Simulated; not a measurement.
## Al$_{3}$In$_{2}$Sb$_{5}$ (R3m) at 3 levels of theory

One geometry, relaxed with PBE; plane waves with PAW potentials, scalar-relativistic. No spin polarisation. Gaps are the least over mesh and band path; pressure is positive in compression.

```cif
data_structure
_symmetry_space_group_name_H-M 'R3m:H'
_symmetry_Int_Tables_number 160
_cell_length_a 4.5129
_cell_length_b 4.5129
_cell_length_c 55.3928
_cell_angle_alpha 90.000
_cell_angle_beta 90.000
_cell_angle_gamma 120.000
_cell_volume 977.00
loop_
_atom_site_label
_atom_site_type_symbol
_atom_site_symmetry_multiplicity
_atom_site_Wyckoff_symbol
_atom_site_fract_x
_atom_site_fract_y
_atom_site_fract_z
_atom_site_occupancy
Al1 Al 3 a 0.66667 0.33333 0.33332 1
Al2 Al 3 a 0.33333 0.66667 0.06404 1
Al3 Al 3 a 0.33333 0.66667 0.26917 1
In1 In 3 a 0.66667 0.33333 0.13164 1
In2 In 3 a 0.00000 0.00000 0.20220 1
Sb1 Sb 3 a 0.00000 0.00000 0.04875 1
Sb2 Sb 3 a 0.33333 0.66667 0.11253 1
Sb3 Sb 3 a 0.66667 0.33333 0.18310 1
Sb4 Sb 3 a 0.00000 0.00000 0.25396 1
Sb5 Sb 3 a 0.33333 0.66667 0.31797 1
```

| level | cutoff (eV) | k mesh | gap (eV) | pressure (GPa) |
| --- | --- | --- | --- | --- |
| PBE | 420 | 12×12×12 | 0.25 | 0.0 |

**Question.** What comes out on the same cell with r2SCAN, PBEsol?

**Answer.**
```tsv
level	cutoff (eV)	k mesh	gap (eV)	pressure (GPa)
r2SCAN	500	12×12×12	0.71	-1.3
PBEsol	420	12×12×12	0.19	-1.8
```

Spin-orbit coupling matters for the bands of heavy elements and is left out.

The cell was found from a structure generator's guess, not taken from experiment.

Wall time of the runs with 10 atoms in the input, where recorded: PBE single point, 11 min; PBE cell relaxation, 12 min; PBEsol single point, 12 min; r2SCAN single point, 20 min. They ran on 4 threads of Arm Neoverse V1. Launch command: `dft run input.yaml --threads 4 --pin off --max-ram 8192MiB --backend cpu --events-out ev --progress --plain --runs-dir out`. This isn't a like-for-like benchmark. The hosts were shared, and the program was a development build.
